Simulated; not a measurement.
Level of theory: DFT PBE, scalar-relativistic, plane waves, PAW. Settings: cutoff 420 eV, Γ-centred meshes spaced at most about 0.3 Å⁻¹, and about 0.25 Å⁻¹ or finer for metals (2π included), Gaussian smearing. No spin polarisation.

All energies are static (0 K, no zero-point motion).

Two relaxed structures of Sn₃Te₂:

A.

```
CELL_PARAMETERS angstrom
2.16740 1.25135 9.66378
-2.16740 1.25135 9.66378
0.00000 -2.50270 9.66378
ATOMIC_POSITIONS crystal
Sn 0.80103 0.80103 0.80103
Sn 0.19897 0.19897 0.19897
Sn 0.00000 0.00000 0.00000
Te 0.40054 0.40054 0.40054
Te 0.59945 0.59945 0.59945
```

B.

```
CELL_PARAMETERS angstrom
8.66125 0.00000 0.00000
0.00000 8.66125 0.00000
0.00000 0.00000 4.17059
ATOMIC_POSITIONS crystal
Sn 0.14855 0.64855 0.50000
Sn 0.85145 0.35145 0.50000
Sn 0.64855 0.85145 0.50000
Sn 0.35145 0.14855 0.50000
Sn 0.00000 0.00000 0.00000
Sn 0.50000 0.50000 0.00000
Te 0.33705 0.83705 0.00000
Te 0.66295 0.16295 0.00000
Te 0.16295 0.33705 0.00000
Te 0.83705 0.66295 0.00000
```

Problem. Which form is favoured at zero pressure, and by what margin per atom?

Solution. A is lower, by 84 meV/atom. A has the anti-tetradymite type, space group R-3m (No. 166), 31.5 Å³/atom and no gap on its mesh; B has space group P4/mbm (No. 127), 31.3 Å³/atom and no gap. Counting Te atoms around Sn (those within 1.25 times the shortest such distance or 1.15 times the sum of covalent radii; a plus sign parts nearer from farther groups; a slash parts the counts of unlike sites), A has Sn 3/6 and B has Sn 4/2+4. Both come from invented guesses. The lowest form computed isn't among them: it has space group P4/nmm (No. 129), 31.4 Å³/atom and lies 29 meV/atom below the best shown.

Spin–orbit coupling, which can matter for Te, is left out. Cells relaxed within their symmetry can be saddle points. Some types were kept out of the candidates beforehand, so the set may lack a known form.

The preference for A over B probably comes from how each structure accommodates tin in excess of SnTe. In A, rock-salt-like Sn–Te–Sn–Te–Sn slabs meet through adjacent tin layers, with Sn–Sn contacts comparable to those in metallic tin. The inner Sn keeps six Te neighbours, while the outer Sn has three on one side and tin on the other. B instead gives one Sn site a planar set of four Te and the other an uneven 2+4 environment, and its Sn–Sn contacts are much longer. It thus loses both the favourable p-bonding geometry of SnTe and strong tin–tin bonding. The nearly equal volumes argue against packing density as the main cause.

With Te counted as telluride, the tin is on average reduced below Sn(II), so electrons are left over for Sn 5p-derived states, consistent with the absence of a gap in both forms. The 84 meV/atom separates two structures of one composition and doesn't show that either would resist decomposition into SnTe and elemental tin.
